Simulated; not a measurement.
Method: DFT PBE, scalar-relativistic, plane waves, PAW. All cells share a 420 eV cutoff and Γ-centred k meshes spaced about 0.3 Å⁻¹ or finer (0.25 for metals, 2π included). No spin polarisation in the final relaxations.

Temperature and zero-point effects are left out. All come from trial cells, and lower structures may exist.

Problem. These unrelaxed guesses for Sc2GeTe5 are each relaxed within their symmetry. Order them by the energy at which they end, lowest first.
A.

```
Sc Ge Te
1.0
     8.50000    0.00000    0.00000
     0.00000   12.10000    0.00000
     0.00000    0.00000    4.25000
Sc Ge Te
4 2 10
Direct
  0.45000 0.17000 0.50000
  0.55000 0.83000 0.50000
  0.05000 0.67000 0.50000
  0.95000 0.33000 0.50000
  0.50000 0.50000 0.00000
  0.00000 0.00000 0.00000
  0.40000 0.71000 0.00000
  0.60000 0.29000 0.00000
  0.70000 0.55000 0.50000
  0.30000 0.45000 0.50000
  0.50000 0.00000 0.00000
  0.10000 0.21000 0.00000
  0.90000 0.79000 0.00000
  0.80000 0.05000 0.50000
  0.20000 0.95000 0.50000
  0.00000 0.50000 0.00000
```

B.

```
Sc Ge Te
1.0
     2.47500   -6.45000    0.00000
     2.47500    6.45000    0.00000
     0.00000    0.00000   13.70000
Sc Ge Te
4 2 10
Direct
  0.13500 0.86500 0.56500
  0.13500 0.86500 0.93500
  0.86500 0.13500 0.43500
  0.86500 0.13500 0.06500
  0.81000 0.19000 0.75000
  0.19000 0.81000 0.25000
  0.95200 0.04800 0.61700
  0.68800 0.31200 0.57000
  0.95200 0.04800 0.88300
  0.68800 0.31200 0.93000
  0.23500 0.76500 0.75000
  0.04800 0.95200 0.38300
  0.31200 0.68800 0.43000
  0.04800 0.95200 0.11700
  0.31200 0.68800 0.07000
  0.76500 0.23500 0.25000
```

Solution. B (ends in Cmcm, 0 meV/atom), A (ends in Pbam, 98 meV/atom).

These runs have no spin–orbit coupling, which can matter for Te. Cells relaxed within their symmetry can be saddle points. Some types were kept out of the candidates beforehand, so the set may lack a known form.

Timing: 4 of the runs behind this (PBE cell relaxation; inputs of 16 atoms) took 3.8 to 17 min of wall time each, on one thread of Intel Xeon 6975P-C (Granite Rapids). Launch command: `dft run input.yaml --threads 1 --pin off --max-ram 2560MiB --backend cpu --events-out ev --progress --plain --runs-dir out`. The hosts were shared with other jobs. The program was a development build.
